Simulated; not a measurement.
In2GaAs3 as one 6-atom ordering on the zincblende lattice, 6 atoms and 84 valence electrons in a cell of about 160 Å³, was run 6 times in a PAW code, each time on 4 threads of AMD EPYC (Zen 3) (shared host). The times are single readings and vary with the host's load.

```json
{"run": "relaxation, PBE", "k mesh": "6×6×2", "irreducible k": "14", "cutoff (eV)": "420", "plane waves": "3245", "bands": "51", "SCF iterations": "44", "wall time": "?", "peak host memory (GiB)": "?"}
{"run": "relaxation, r2SCAN", "k mesh": "6×6×2", "irreducible k": "14", "cutoff (eV)": "500", "plane waves": "4075", "bands": "51", "SCF iterations": "39", "wall time": "?", "peak host memory (GiB)": "?"}
{"run": "bands, PBE", "k mesh": "12×12×4", "irreducible k": "69", "cutoff (eV)": "420", "plane waves": "3125", "bands": "47", "SCF iterations": "8", "wall time": "36 s", "peak host memory (GiB)": "0.93"}
{"run": "single point, r2SCAN", "k mesh": "12×12×4", "irreducible k": "69", "cutoff (eV)": "500", "plane waves": "4075", "bands": "47", "SCF iterations": "8", "wall time": "43 s", "peak host memory (GiB)": "1.1"}
{"run": "single point, HSE06", "k mesh": "6×6×2", "irreducible k": "14", "cutoff (eV)": "420", "plane waves": "3125", "bands": "47", "SCF iterations": "32", "wall time": "?", "peak host memory (GiB)": "?"}
{"run": "single point, PBE+SOC", "k mesh": "12×12×4", "irreducible k": "69", "cutoff (eV)": "420", "plane waves": "3125", "bands": "94", "SCF iterations": "10", "wall time": "2.3 min", "peak host memory (GiB)": "2.6"}
```

**Question.** Estimate the missing times and memories.

**Answer.**

| run | wall time | peak host memory (GiB) |
| --- | --- | --- |
| relaxation, r2SCAN | 43 s | 0.89 |
| relaxation, PBE | 32 s | 0.61 |
| single point, HSE06 | 6.3 min | 3.7 |

Only the levels marked +SOC include spin-orbit coupling.
